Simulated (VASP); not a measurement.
# MoS₂: layer in an electric field

MoS₂, sheet, 3 atoms in the cell. R2SCAN; PAW potentials S, Mo_sv (PBE set).

Crystal: single layer, 2H (trigonal prismatic); Vacuum (Å): 8; k-point spacing in the plane (1/Å): 0.7; In-plane mesh in multiples of three: yes; Starting cell: layer relaxed first with the same functional; Layers: 1; Field step (eV/Å): 0.3.

## Input

INCAR.step1:
```
ALGO = Normal ; AMIN = 0.01
DIPOL = 0.5 0.5 0.5 ; EDIFF = 1E-5
EFIELD = -0.3 ; ENCUT = 260
IDIPOL = 3 ; ISMEAR = 0
KPAR = 4 ; LASPH = True
LCHARG = False ; LDIPOL = True
LMIXTAU = True ; LREAL = False
LWAVE = False ; METAGGA = R2SCAN
NELM = 150 ; PREC = Normal
SIGMA = 0.02
```

INCAR.step2, as INCAR.step1 but for:
```
- EFIELD = -0.3
```

INCAR.step3 changes the same tag again: EFIELD = 0.3.

KPOINTS:
```
Automatic mesh
0
Gamma
  6 6 1
  0 0 0
```

POSCAR:
```
MoS2
1.0
    3.1847541750      0.0000000000      0.0000000000
    1.5923770876      2.7580780204      0.0000000000
    0.0000000000      0.0000000000     11.1046559100
S Mo
2 1
Direct
    0.0000000000      0.0000000000      0.3602092701
    0.0000000000      0.0000000000      0.6397907299
    0.6666666667      0.6666666667      0.5000053283
```

Commands (each step's output is kept before the next begins):
```
cat potpaw_PBE.64/S/POTCAR potpaw_PBE.64/Mo_sv/POTCAR > POTCAR
cp INCAR.step1 INCAR
mpirun -np 4 vasp_std > vasp.out
rm WAVECAR CHG
cp INCAR.step2 INCAR
mpirun -np 4 vasp_std > vasp.out
rm WAVECAR CHG
cp INCAR.step3 INCAR
mpirun -np 4 vasp_std > vasp.out
```

## Result

- Polarisability along the normal (Å³ per cell): 3.50
- 4 pi alpha over area (Å): 5.00

Field series:

| EFIELD (eV/Å) | dipole along z (e Å, as printed) | gap on the mesh (eV) |
|---|---|---|
| -0.300 | -0.0729 | 1.685 |
| 0.000 | 0.0000 | 1.686 |
| 0.300 | 0.0729 | 1.685 |

Limits: The ions are held, so this is the electronic part of the response.

VASP 6.6.1 took 24 s on 4 cores (Intel Xeon 6975P-C (Granite Rapids)), a shared host.
